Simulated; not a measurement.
Recipe of this trial structure of Ta2SN4: species swapped into a database cell of LiCo2O4 (P-1, No. 2), with S on the Li sites, Ta on the Co sites and N on the O sites. The dimensions are guesses.

Space group P-1 (No. 2). a = 3.236 Å, b = 5.690 Å, c = 5.722 Å, α = 71.27°, β = 89.74°, γ = 88.53°
| atom | site | symmetry | x | y | z |
| --- | --- | --- | --- | --- | --- |
| Ta | 1g | -1 | 0.0000 | 0.5000 | 0.5000 |
| Ta | 1f | -1 | 0.5000 | 0.0000 | 0.5000 |
| S | 1a | -1 | 0.0000 | 0.0000 | 0.0000 |
| N | 2i | 1 | 0.5187 | 0.7561 | 0.2868 |
| N | 2i | 1 | 0.0130 | 0.7861 | 0.7058 |

Level of theory: DFT PBE, scalar-relativistic, plane waves, PAW. Cutoff 420 eV, Gaussian smearing, Γ-centred meshes. Cell and atoms relax first on a coarse mesh, the cell is then made exact in the group found at 0.06 to 0.08 Å, and last on a converged mesh; the steps can't lower the symmetry of their start. No spin polarisation.

A guess keeps its type if space group and coordination stay and the shape of the cell changes little (axis ratios within about 15 %, angles within 6°); the volume may change.

Q: Will the relaxed cell still be of the starting type?

A: It doesn't keep its type. The symmetry goes from P-1 (No. 2) to P2/m (No. 10). The volume per atom grows by 2.9 %, from 14.2 to 14.7 Å³. The shortest distance goes from 2.12 Å (Ta–N) to 1.85 Å (S–N). Counting neighbours within 15 % of an atom's shortest distance, the start has N 4/5, S 6, Ta 6 and the end N 1/3, S 2, Ta 6. In detail, at the end Ta on its first site has 4 N at 2.06 Å, 2 N at 2.19 Å and 6 Ta at 3.09–3.15 Å; S has 2 N at 1.85 Å; around N on its first site lie 3 Ta at 2.03–2.06 Å; 2 more sites not described.

Space group P2/m (No. 10). a = 5.497 Å, b = 3.090 Å, c = 6.256 Å, α = 90.00°, β = 105.08°, γ = 90.00°
```tsv
atom	site	symmetry	x	y	z
Ta	1g	2/m	0.5000	0.0000	0.5000
Ta	1f	2/m	0.0000	0.5000	0.5000
S	1a	2/m	0.0000	0.0000	0.0000
N	2n	m	0.6284	0.5000	0.3400
N	2m	m	0.8951	0.0000	0.6938
```

Energies over the elements count from the elements' standard structures at the same level (N₂ as a molecule), with no fitted energy shifts.

Q: At what energy does it end?

A: −0.21 eV/atom.

The last run used a 6×10×6 mesh (in the run's order of axes) for its 7-atom cell and Gaussian smearing of 0.10 eV. These runs have no spin–orbit coupling, which can matter for Ta. The reference form of S is held partly by dispersion forces, which this level lacks. A structure relaxed within its symmetry needn't be a true minimum. Another cell of the same search, in P1, lies 106 meV/atom lower, so this cell isn't the stable form at this level.

In counts of neighbours, a slash parts the counts of unlike sites.

Wall times with 7 atoms in the input, where recorded: PBE single point (2 runs), 87 to 89 s each; PBE cell relaxation (3 runs), 2.5 to 12 min each. They ran on one thread of Intel Xeon at 2.5 GHz (Skylake/Cascade Lake). Launch command: `dft run input.yaml --threads 1 --pin off --max-ram 2560MiB --backend cpu --events-out ev --progress --plain --runs-dir out`. Each time covers all that its run computed. The hosts were shared with other jobs. The program was a development build.
